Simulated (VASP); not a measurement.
Runs of VASP 6.6.1 on O4C3H3. The cell holds a molecule in a box, 10 atoms: a = 14.000 Å, b = 12.000 Å, c = 9.500 Å, α = 90.00°, β = 90.00°, γ = 90.00°. 

| level | potentials or basis | grid for exact exchange (PRECFOCK) | screening parameter | exchange at q = 0 | moment (μB) | largest force (eV/Å) |
| --- | --- | --- | --- | --- | --- | --- |
| LDA | VASP PAW LDA potentials, release 64 (O, C, H) | - | - | - | 1.00 | 0.89 |
| PBE | VASP PAW PBE potentials, release 64 (O, C, H) | - | - | - | 1.00 | (a) |
| r2SCAN | VASP PAW PBE potentials, release 64 (O, C, H) | - | - | - | 1.00 | 0.78 |
| HSE06 | VASP PAW PBE potentials, release 64 (O, C, H) | Fast | 0.2 1/A | - | 1.00 | 1.32 |
| PBE0 | VASP PAW PBE potentials, release 64 (O, C, H) | Fast | - | default | 1.00 | (b) |

Alike in all rows: task hyperfine couplings; spin collinear, ferromagnetic start; fixed moment (μB) 1; cell as given; k mesh 1 × 1 × 1; cutoff (eV) 450; smearing gaussian 0.01 eV.

Question: Fill in the values left out.

Answer: (a) 0.01; (b) 1.33.

Caveats: the standard files for N, O and F lose accuracy on very short bonds; the total moment is fixed, so each spin has its own Fermi level; the PAW data sets were made with another functional, which shifts forces and pressure a little (some runs).

Timing: 5 timed runs behind this (inputs of 10 atoms) took 3 to 16 min of wall time each (median 9.9 min), on 4 MPI ranks of Intel Xeon Platinum 8375C (Ice Lake). Launch command: `mpirun -np 4 vasp_std > vasp.out`. The hosts were shared, so the times are rough.
